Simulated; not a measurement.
**Trial structures of Ge₄BC₃: starts and ends**

Level of theory: DFT PBE, scalar-relativistic, plane waves, PAW. All cells share a 420 eV cutoff and Γ-centred k meshes spaced about 0.3 Å⁻¹ or finer (0.25 for metals, 2π included). No spin polarisation in the final relaxations.

Each guess was relaxed in cell and atoms at zero pressure, within the symmetry of its start. All energies are static (0 K, no zero-point motion). Coordination counts C atoms around B and Ge (those within 1.25 times the shortest such distance or 1.15 times the sum of covalent radii, 1.27 where that leaves under three; the shortest distance is added where it exceeds 1.18 times the sum of covalent radii; a slash parts the counts of unlike sites).

| guess | made from | start group | V start (Å³/atom) | end group | V end (Å³/atom) | coordination at the end | gap on mesh (eV) | E over the lowest end (meV/atom) |
| --- | --- | --- | --- | --- | --- | --- | --- | --- |
| 1 | a cell proposed by chemical analogy | I-42m | 14.7 | ? | ? | ? | ? | ? |
| 2 | a cell proposed by chemical analogy | P6/mmm | 14.7 | P6/mmm | 14.3 | Ge 6 from 3.6 Å/4+6 from 3.6 Å, B 3 | 0 | 0 |
| 3 | Al3GaN4 type | P-43m | 12.5 | P-43m | 12.8 | Ge 3, B 12 from 3.3 Å | 0 | 105 |
| 4 | a cell proposed by chemical analogy | P3m1 | 14.7 | P3m1 | 12.7 | Ge 1/3/4, B 6 from 3.4 Å | 0 | 67 |
| 5 | a cell proposed by chemical analogy | Pmn2_1 | 14.6 | Pmn2_1 | 12.8 | Ge 3, B 12 from 3.3 Å | 0 | 101 |

Guess 1 as it starts:

```cif
data_structure
_symmetry_space_group_name_H-M 'I-42m'
_symmetry_Int_Tables_number 121
_cell_length_a 4.9000
_cell_length_b 4.9000
_cell_length_c 9.8000
_cell_angle_alpha 90.000
_cell_angle_beta 90.000
_cell_angle_gamma 90.000
_cell_volume 235.30
loop_
_atom_site_label
_atom_site_type_symbol
_atom_site_symmetry_multiplicity
_atom_site_Wyckoff_symbol
_atom_site_fract_x
_atom_site_fract_y
_atom_site_fract_z
_atom_site_occupancy
Ge1 Ge 8 i 0.75000 0.75000 0.37500 1
B1 B 2 a 0.00000 0.00000 0.00000 1
C1 C 2 b 0.50000 0.50000 0.00000 1
C2 C 4 d 0.50000 0.00000 0.25000 1
```

Q: Fill in the missing row: what does this guess relax into, and where does it rank?

A: It ends in space group I-42m (No. 121), with a = 4.659 Å, c = 9.408 Å, 12.8 Å³/atom and no gap. It lies 98 meV/atom over the lowest end, above guess 4 and within the noise of guess 5. The shortest distance is 2.01 Å (Ge–C) in this end and 1.47 Å (C–C) in the lowest (guess 2). The lowest (guess 2) holds Ge–Ge nets (shortest 2.58 Å) and C–C units of three or more atoms (shortest 1.47 Å); in this end the shortest Ge–Ge distance is 3.25 Å and the shortest C–C distance is 3.29 Å.

```cif
data_structure
_symmetry_space_group_name_H-M 'I-42m'
_symmetry_Int_Tables_number 121
_cell_length_a 4.6590
_cell_length_b 4.6590
_cell_length_c 9.4076
_cell_angle_alpha 90.000
_cell_angle_beta 90.000
_cell_angle_gamma 90.000
_cell_volume 204.21
loop_
_atom_site_label
_atom_site_type_symbol
_atom_site_symmetry_multiplicity
_atom_site_Wyckoff_symbol
_atom_site_fract_x
_atom_site_fract_y
_atom_site_fract_z
_atom_site_occupancy
Ge1 Ge 8 i 0.75319 0.75319 0.37382 1
B1 B 2 a 0.00000 0.00000 0.00000 1
C1 C 2 b 0.50000 0.50000 0.00000 1
C2 C 4 d 0.50000 0.00000 0.25000 1
```

Energies over the elements count from the elements' standard structures at the same level, with no fitted energy shifts.

Q: Is the lowest end bound against the elements?

A: No: its formation energy is +0.41 eV/atom. The separate elements lie lower, so it is unstable against them.

For metals, differences of a few meV/atom aren't resolved. No dispersion correction is applied, so the spacing and binding between layers, chains or molecules are poorly described (P6/mmm), and this can change margins and order among such cells. In P3m1, I-42m, P-43m an odd number of electrons in the primitive cell allows no gap without spin; a larger cell or a magnetic state could open one. A magnetic state wasn't ruled out in cells without spin, among them P3m1, I-42m, P-43m. The reference form of C is held partly by dispersion forces, which this level lacks. With atoms moved at random, P3m1 came back. The P6/mmm cell has imaginary phonons, to 114i cm⁻¹ on its k mesh, which in a cell without a gap can be an artefact. Without a clear test, and held by symmetry: I-42m, Pmn2_1 and P-43m. A lower structure may well exist outside this small set. Some candidate types were left out of the draw beforehand, so a known form may be missing.

The ranking favours separation of germanium from carbon over mixing. The lowest end keeps C–C bonds and Ge–Ge nets, while the I-42m end replaces these with Ge–C and Ge–B contacts in a zincblende-like framework and lies 98 meV/atom higher. The likely reason is that short bonds between second-row atoms, with good orbital overlap, are much stronger than Ge–C bonds, whose modest polarity offers little compensation. The positive formation energy fits the known reluctance of germanium to form a bulk carbide.

I-42m, P-43m and Pmn2_1 lie close together, which suggests that the energy depends only weakly on how boron is distributed over the carbon sites when the local surroundings stay similar. In the tetrahedral I-42m framework, boron brings one electron fewer than carbon and so leaves the bonding states incompletely filled, which accounts for the missing gap.

The lowest end is also the least dense, so compression should favour the other frameworks relative to it, though this doesn't establish that any of them would become stable against the elements.

Cost: 10 of the runs behind this (PBE cell relaxation; inputs of 8 to 16 atoms) took 20 s to 13 min of wall time each (median 1.8 min), on one thread of AMD EPYC 7R43 (Zen 3). Launch command: `dft run input.yaml --threads 1 --pin off --max-ram 2560MiB --backend cpu --events-out ev --progress --plain --runs-dir out`. The hosts were shared, so the times are rough. The program was a development build.
